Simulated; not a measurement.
System: GdAlPd, a cell derived from the structure in space group 189 by a strain and random displacements, 9 atoms in the cell.

```
Gd Al Pd
1.0
     0.02609    0.00227    4.05617
     6.82085    0.06706    0.04429
    -3.35235    5.96440   -0.01880
Gd Al Pd
3 3 3
Direct
  0.38454 0.26966 0.48458
  0.42423 0.67512 0.31656
  0.40065 0.85212 0.90459
  0.92402 0.04206 0.67849
  0.90727 0.50561 0.90748
  0.91107 0.27572 0.14998
  0.90037 0.60504 0.56897
  0.89700 0.93698 0.23798
  0.38342 0.27023 0.90857
```

The calculation used PBE, plane waves, PAW datasets (generated soft set 1).

Cutoff 420 eV; k-mesh 3×2×2 Γ-centred; Fermi–Dirac smearing of 0.15 eV; starting moments Gd1 7, Gd2 -7, Gd3 7 μB; no spin–orbit coupling.

As given, the pressure is 12.41 GPa.

| atom | Fx (eV/Å) | Fy (eV/Å) | Fz (eV/Å) | moment (μB) |
| --- | --- | --- | --- | --- |
| Gd1 | -0.144 | 0.105 | 0.603 | 6.93 |
| Gd2 | 0.767 | 0.439 | -0.546 | -6.91 |
| Gd3 | -0.262 | 0.099 | 0.140 | 6.93 |
| Al4 | -0.289 | -0.619 | -0.893 | 0.00 |
| Al5 | 0.318 | -0.151 | -0.438 | -0.01 |
| Al6 | -0.259 | -0.233 | -0.541 | -0.01 |
| Pd7 | -0.055 | 0.255 | 0.126 | 0.00 |
| Pd8 | -0.180 | 0.077 | 0.183 | 0.01 |
| Pd9 | 0.103 | 0.028 | 1.365 | 0.01 |
Site moments are counted near each atom and needn't add up to the net moment.

**Question.** The cell is scaled to 98 % of its volume at fixed fractional coordinates. What happens?

**Answer.** The pressure increases by 2.91 GPa to 15.32 GPa, a clamped-ion bulk modulus of about 144 GPa at this volume, and the free energy changes by +31.8 meV/atom.

```
atom  Fx (eV/Å)  Fy (eV/Å)  Fz (eV/Å)  moment (μB)
 Gd1     -0.135      0.083      0.640         6.93
 Gd2      0.825      0.491     -0.580        -6.91
 Gd3     -0.312      0.100      0.146         6.93
 Al4     -0.312     -0.672     -0.951         0.00
 Al5      0.359     -0.160     -0.470        -0.01
 Al6     -0.280     -0.232     -0.575        -0.01
 Pd7     -0.056      0.277      0.130         0.00
 Pd8     -0.198      0.086      0.190         0.01
 Pd9      0.110      0.027      1.469         0.01
```
Site moments are counted near each atom and needn't add up to the net moment.

The stress includes the program's correction for the finite plane-wave basis.

The k-mesh is coarse, so these values belong to this mesh and can lie far from the converged ones. With an open f shell the self-consistent state may not be the lowest one.
